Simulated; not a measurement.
## Polymorphs of TiAl2N3

The calculation used an electronic-structure code, DFT PBE, scalar-relativistic, plane waves, PAW. Settings: cutoff 420 eV, Γ-centred meshes spaced at most about 0.3 Å⁻¹, and about 0.25 Å⁻¹ or finer for metals (2π included), Gaussian smearing. Spin is collinear in cells that carry moments; the others ran without spin or lost their moments.

The zero of energy is the elements' standard structures at the same level (N₂ as a molecule); no fitted shifts are applied.

All energies are static (0 K, no zero-point motion). The comparison covers the computed candidates alone. The k mesh leaves some 4 meV/atom of noise in the energy of each metallic cell. The magnetic state reached may not be the lowest.

Invented guesses were relaxed alike, and ends that match in structure, energy and magnetic state were merged. ΔE counts from the first row. Coordination counts N atoms around Al and Ti (those within 1.25 times the shortest such distance or 1.15 times the sum of covalent radii, 1.27 where that leaves under three; a plus sign parts nearer from farther groups; the shortest distance is added where it exceeds 1.18 times the sum of covalent radii). The ends were matched against large subsets of the Crystallography Open Database and the Materials Project, so a missing match doesn't prove that a structure is unreported.

| # | reached from | type and space group | atoms | Å³/atom | coordination | ΔE (meV/atom) | gap on mesh (eV) | moments | in databases |
| --- | --- | --- | --- | --- | --- | --- | --- | --- | --- |
| 1 | Ti and Al ordered on rock salt sites | P-3m1 (No. 164) | 6 | 8.9 | Ti 6, Al 6 | 0 | 0.00 | none | no match |
| 2 | Ti and Al ordered on zinc blende sites | P3m1 (No. 156) | 6 | 11.2 | Ti 4, Al 4 | 21 | 0.00 | none | no match |
| 3 | Ti and Al ordered on wurtzite sites | P6_3mc (No. 186) | 12 | 11.2 | Ti 4, Al 4 | 29 | 0.00 | none | no match |
| 4 | Ti and Al ordered on rock salt sites | I4/mmm (No. 139) | 6 | 8.9 | Ti 6, Al 6 | 42 | 0.00 | none | no match |
| 5 | Ti and Al ordered on zinc blende sites | I-4m2 (No. 119) | 6 | 11.2 | Ti 4, Al 4 | 68 | 0.00 | none | no match |
| 6 | a relaxed cell, shaken at random and relaxed again | Pm (No. 6) | 12 | 11.3 | Ti 4, Al 4 | 87 | 0.00 | none | no match |
| 7 | Eu2Al3Ag type (R-3m) | R-3m (No. 166) | 6 | 11.3 | Ti 6, Al 3 | 885 | 0.00 | none | no match |
| 8 | TmCo3B2 type (P6/mmm) | P6/mmm (No. 191) | 6 | 10.3 | Ti 12 from 2.9 Å, Al 6 | 1299 | 0.00 | none | no match |
| 9 | random cell | P4/mmm (No. 123) | 6 | 22.9 | Ti 2, Al 4+4 from 3.2 Å | 2492 | 0.00 | parallel, 2.5 μB | no match |
| 10 | random cell | P4/mmm (No. 123) | 6 | 13.3 | Ti 8+8 from 3.8 Å, Al 1 | 2895 | 0.00 | none | no match |

The lowest: Space group P-3m1 (No. 164), trigonal, a = 2.906 Å, c = 7.266 Å. Ti has 6 N at 2.13 Å, 6 Ti at 2.91 Å and 6 Al at 2.97 Å; around Al lie 6 N at 2.03–2.05 Å, 9 Al at 2.89–2.91 Å and 3 Ti at 2.97 Å; around N on a site of symmetry 3m lie 3 Al at 2.03 Å and 3 Ti at 2.13 Å; N on a site of symmetry -3m has 6 Al at 2.05 Å. Its energy over the elements is −1.29 eV/atom. A negative formation energy is needed for stability but isn't enough: competing phases decide. An observed structure of this formula, if there is one, may be missing.

```
Ti Al N
1.0
     2.90590    0.00000    0.00000
    -1.45295    2.51659    0.00000
     0.00000    0.00000    7.26621
Ti Al N
1 2 3
Direct
  0.00000 0.00000 0.50000
  0.66667 0.33333 0.83784
  0.33333 0.66667 0.16216
  0.33333 0.66667 0.68133
  0.66667 0.33333 0.31867
  0.00000 0.00000 0.00000
```

The second: Space group P3m1 (No. 156), trigonal, a = 3.150 Å, c = 7.827 Å. Ti has 4 N at 1.97–2.03 Å; Al on its first site has 4 N at 1.91–1.93 Å; Al on its second site has 4 N at 1.91–1.93 Å; N on its first site has 3 Al at 1.91 Å and 1 Ti at 2.03 Å; 2 more sites not described. Counting N atoms around Al and Ti, the first has Ti 6, Al 6 and the second has Ti 4, Al 4. Shaken at random and relaxed again, row 2 came back. Shaken at random and relaxed again, row 5 came back. Shaken at random and relaxed again, row 7 falls into row 6, 0.80 eV/atom lower, so it is a saddle point or a shallow minimum. Cells without such a test can be saddle points. Some candidate types were left out of the draw beforehand, so a known form may be missing.
